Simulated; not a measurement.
input.yaml

```yaml
crystal:
  lattice:
    - [0.0, 3.0798983654, 3.0798983654]
    - [3.0798983654, 0.0, 3.0798983654]
    - [3.0798983654, 3.0798983654, 0.0]
  atoms:
    - { symbol: Sr, position: [0.0, 0.0, 0.0] }
hamiltonian:
  xc: rpbe
  pseudopotentials:
    kind: paw
    paw:
      Sr: "pseudopotentials/Sr.paw"
basis:
  ecutwfc: 420
  fft_grid_basis: typed
kpoints:
  mp_grid: { grid: [15, 15, 15], shift: [0, 0, 0] }
magnetization:
  spin_polarized: false
scf:
  occupations: { method: fermi_dirac, width: 0.1 }
```

Output

```
Engine: dft, aarch64-unknown-linux-gnu
Pseudopotentials: kind: paw
Pseudopotential: Sr, paw, valence charge 10, recommended cutoff 420 eV (normal) 
Functional definition: RPBE
  parameter kappa = 0.804
  parameter beta = 0.06672455060314922
  exchange = rpbe_x(kappa = kappa, mu = beta*pi^2/3)
  correlation = pbe_c(beta = beta)
Crystal: 1 atoms, lattice volume = 58.430 Å³
Basis set: ecut = 420 eV, 1139 PW (Γ)
Bands: 9, of which v1, the nominal top of the filled ones, is band 5 counted from 1 (4 counted from 0)
Symmetry: 48 space group operations
Space group: Fm-3m (ITA 225), of the structure as read, at distance tolerance 3.9e-5 Å
k-points: 120 of 3375
Non-local potential: Sr, projectors of the file, l = 0: 3, l = 1: 2, l = 2: 2
PAW form: soft (Blöchl's): semilocal exchange-correlation on the pseudo side does not see the compensation charge
PAW frozen core: Sr, regenerated for the run's functional, and the local potential with it (the file was generated under x = pbe(κ = 0.804, μ = 0.2195149727645171), c = pbe(β = 0.06672455060314922))
PAW one-centre angular grid: Sr, 110 points (default); XC on 64 Gauss nodes
Initial density: superposition of atomic densities (neutral atoms: chi_scale 0, normalization atom), corrected by the library's trained network
Initial wavefunctions: pseudopotential atomic-orbital guess
Functional: x = rpbe, c = pbe(β = 0.06672455060314922)
SCF iter   1: F=—  HF=-3551.047372 eV  |F-HF|=—  |Δ(HF+E_count)|=         —  Δρ=1.59e-3  dr2=1.47e-3  ethr=1.77e-3  ⟨swp⟩=6.8  Hψ=9510  notcnv=0
SCF iter   2: F=—  HF=-3551.048659 eV  |F-HF|=—  |Δ(HF+E_count)|=   1.29e-3  Δρ=1.13e-3  dr2=7.98e-4  ethr=1.47e-5  ⟨swp⟩=2.4  Hψ=2518  notcnv=0
SCF iter   3: F=—  HF=-3551.049060 eV  |F-HF|=—  |Δ(HF+E_count)|=   4.01e-4  Δρ=2.77e-4  dr2=6.98e-5  ethr=7.98e-6  ⟨swp⟩=2.0  Hψ=1201  notcnv=0
SCF iter   4: F=—  HF=-3551.049048 eV  |F-HF|=—  |Δ(HF+E_count)|=   1.18e-5  Δρ=1.76e-4  dr2=5.77e-6  ethr=6.98e-7  ⟨swp⟩=2.2  Hψ=1603  notcnv=0
SCF iter   5: F=—  HF=-3551.049049 eV  |F-HF|=—  |Δ(HF+E_count)|=   9.83e-7  Δρ=5.54e-5  dr2=5.57e-7  ethr=5.77e-8  ⟨swp⟩=2.4  Hψ=1527  notcnv=0
SCF iter   6: F=-3551.049049 eV  HF=-3551.049049 eV  |F-HF|=1.46e-8  |Δ(HF+E_count)|=   1.02e-7  Δρ=1.66e-5  dr2=5.11e-8  ethr=1.00e-9  ⟨swp⟩=2.0  Hψ=2169  notcnv=0
SCF 1 converged in 6 iterations: F = -3551.049049 eV  dr2 = 5.11e-8
SCF converged after 6 iterations
Free energy (F): -3551.049049 eV
Harris-Foulkes:  -3551.049049 eV  (|F-HF|=1.46e-8)
Internal energy: -3551.004826 eV  (E = F + TS)
E sigma→0 (E₀):  -3551.026938 eV
Entropy (-TS):   -0.044223 eV (-44.223 meV/atom)
Fermi energy:    4.733936 eV
--- Per-component energies (eV) ---
  E_band       = -140.619968
  E_kinetic    = 241.198080
  E_local      = -786.459282  (includes V_loc(G=0)·N_el)
  E_nonlocal   = 201.715064
  E_hartree    = 201.011330
  E_xc         = -171.675431
  E_vxc        = -159.127829  (∫ρ·V_xc dr)
  E_paw        = -2700.830248  (= ΣΔE_a)
  E_vpaw       = -39.967311  (= ΣTr[D̂ρ^β])
  E_aug_tail   = -0.000001  (compensation charges beyond the density's cutoff)
  E_ewald      = -535.897460
  E_core_change = -0.066880  (= ΣΔE_core)
  E_smearing   = -0.044223  (= −TS)
  E_closure    = -0.000000  (closes the sum)
  Σ components = -3551.049049   (vs F -3551.049049, Δ=0.00e0)
```

A run of the calculation behind this needed 1.3 s of wall time on 4 threads (processor not recorded). The program was a development build.
